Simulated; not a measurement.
## Calculated 49Ti NMR of the central transition for Sr3Ti2O7 at a changed volume

Cell: an entry of the Crystallography Open Database (COD), relaxed with PBE at fixed cell and then changed (volume scaled by 0.94, ions relaxed).

Space group I4/mmm (No. 139); a = 3.8194, c = 19.9836 Å.

| site | Wyckoff | site symmetry | x | y | z |
| --- | --- | --- | --- | --- | --- |
| Sr1 | 2b | 4/mmm | 0.0000 | 0.0000 | 0.5000 |
| Sr2 | 4e | 4mm | 0.0000 | 0.0000 | 0.3148 |
| Ti | 4e | 4mm | 0.0000 | 0.0000 | 0.0982 |
| O6 | 2a | 4/mmm | 0.0000 | 0.0000 | 0.0000 |
| O7 | 4e | 4mm | 0.0000 | 0.0000 | 0.1956 |
| O9 | 8g | 2mm. | 0.0000 | 0.5000 | 0.0963 |

One atom of each set is listed; the run and its k-mesh use a cell of 12 atoms with edges of 10.35, 10.35, 10.35 Å.

Level of theory: DFT, PBE, plane waves and PAW, scalar-relativistic, 420 eV cutoff, Γ-centred 11×11×11 k-points, Fermi–Dirac smearing 0.02 eV.

49Ti has I = 7/2 and Q = 247.0 mb (Pyykkö 2018); at 28.2 T its Larmor frequency is ν₀ = 67.8 MHz. Only the quadrupole interaction is simulated: positions count from each site's isotropic chemical shift, and J coupling is left out, as are shift anisotropy and dipolar coupling, which fast spinning averages.

Question: Simulate the second-order pattern (fast magic-angle spinning, Gaussian broadening 0.09 kHz) of site Ti (6 O at 1.91–1.96 Å).

Answer: The calculation gives C_Q = 5.26 MHz and η = 0.00, so ν_Q = 0.376 MHz and the centre of gravity lies at -15.4 ppm (-1.04 kHz).

| offset (kHz) | height |
| --- | --- |
| -2.694 | 0 |
| -2.588 | 4 |
| -2.482 | 6 |
| -2.375 | 6 |
| -2.269 | 6 |
| -2.163 | 6 |
| -2.056 | 7 |
| -1.950 | 7 |
| -1.844 | 7 |
| -1.737 | 10 |
| -1.631 | 76 |
| -1.525 | 74 |
| -1.419 | 53 |
| -1.312 | 46 |
| -1.206 | 44 |
| -1.100 | 43 |
| -0.993 | 43 |
| -0.887 | 44 |
| -0.781 | 47 |
| -0.674 | 53 |
| -0.568 | 64 |
| -0.462 | 100 |
| -0.356 | 82 |
| -0.249 | 2 |

An axis of threefold or higher order runs through Ti, so V_zz lies along it and η is zero.

At this changed cell the PBE pressure is 14 GPa.

Run time: the run behind this (12 atoms in its input) needed 72 s of wall time on 4 threads of Arm Neoverse V1, with a peak memory of 1.2 GiB. Launch command: `dft run input.yaml --threads 4 --pin off --max-ram 8192MiB --backend cpu --events-out ev --progress --plain --runs-dir out`. The host was shared, so the time is rough. The program was a development build.
